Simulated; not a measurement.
Level of theory: DFT PBE, scalar-relativistic, plane waves, PAW. Cutoff 420 eV, Γ-centred meshes of about 0.25 Å⁻¹ or finer for metals and 0.3 Å⁻¹ for insulators (2π included), Gaussian smearing. No spin polarisation.

These are static total energies at zero pressure.

Compare these two cells of Mg5Te2, each relaxed at this level.

A.

```yaml
crystal:
  lattice:
    - [4.43124, 0.00000, 0.00000]
    - [0.00000, 4.43124, 0.00000]
    - [0.00000, 0.00000, 9.27010]
  atoms:
    - { symbol: Mg, position: [0.00000, 0.50000, 0.73360] }
    - { symbol: Mg, position: [0.50000, 0.00000, 0.73360] }
    - { symbol: Mg, position: [0.00000, 0.50000, 0.26640] }
    - { symbol: Mg, position: [0.50000, 0.00000, 0.26640] }
    - { symbol: Mg, position: [0.00000, 0.00000, 0.00000] }
    - { symbol: Te, position: [0.50000, 0.50000, 0.00000] }
    - { symbol: Te, position: [0.50000, 0.50000, 0.50000] }
```

B.

```yaml
crystal:
  lattice:
    - [3.09679, 1.78793, 5.41399]
    - [-3.09679, 1.78793, 5.41399]
    - [0.00000, -3.57587, 5.41399]
  atoms:
    - { symbol: Mg, position: [0.17741, 0.17741, 0.17741] }
    - { symbol: Mg, position: [0.82259, 0.82259, 0.82259] }
    - { symbol: Mg, position: [0.50000, 0.50000, 0.00000] }
    - { symbol: Mg, position: [0.00000, 0.50000, 0.50000] }
    - { symbol: Mg, position: [0.50000, 0.00000, 0.50000] }
    - { symbol: Te, position: [0.00000, 0.00000, 0.00000] }
    - { symbol: Te, position: [0.50000, 0.50000, 0.50000] }
```

**Question.** Which form is favoured at zero pressure, and by what margin per atom?

**Answer.** A is lower, by 6 meV/atom. A has space group P4/mmm (No. 123), 26.0 Å³/atom and no gap on its mesh; B has space group R-3m (No. 166), 25.7 Å³/atom and no gap. Counting Mg atoms around Te (those within 1.25 times the shortest such distance or 1.15 times the sum of covalent radii; a plus sign parts nearer from farther groups; a slash parts the counts of unlike sites), A has Te 8/12 and B has Te 8/6+6. Both come from trial cells of a structure search, whose lowest cell (P-1, 27.6 Å³/atom) lies 84 meV/atom below the lower of the two.

For metals, differences of a few meV/atom aren't resolved. Spin–orbit coupling, which can matter for Te, is left out. Cells relaxed within their symmetry can be saddle points. Some candidate types were left out of the draw beforehand, so a known form may be missing.

The two cells are best treated as degenerate, so the nominal preference for A doesn't establish a ground-state ordering. More telling is that both lie well above the P-1 cell from the same search, which leaves neither as the ground state at this composition. The absence of a gap follows from electron counting: two telluride ions can take up only four of the ten valence electrons supplied by five Mg atoms, and the rest must occupy Mg-derived, largely delocalised states. Both cells surround Te with many Mg atoms in a dense, alloy-like packing. The lower-energy cell is more open, which suggests that compactness isn't the deciding factor; it may instead gain from shorter, more directional Mg–Te contacts and a partial separation into telluride-like and Mg-rich regions. That would fit the familiar chemistry of the system, in which MgTe is the characteristic compound. Whether any Mg5Te2 structure would survive against decomposition into MgTe and elemental Mg isn't shown by these energies.

Cost: 3 of the runs behind this (PBE cell relaxation; inputs of 7 to 14 atoms) took 75 s to 4.2 min of wall time each, on 1 to 4 threads of Intel Xeon at 2.7 GHz. Launch command of the longest: `dft run input.yaml --threads 4 --pin off --max-ram 10240MiB --backend cpu --events-out ev --progress --plain --runs-dir out`. The hosts were shared, so the times are rough. The program was a development build.
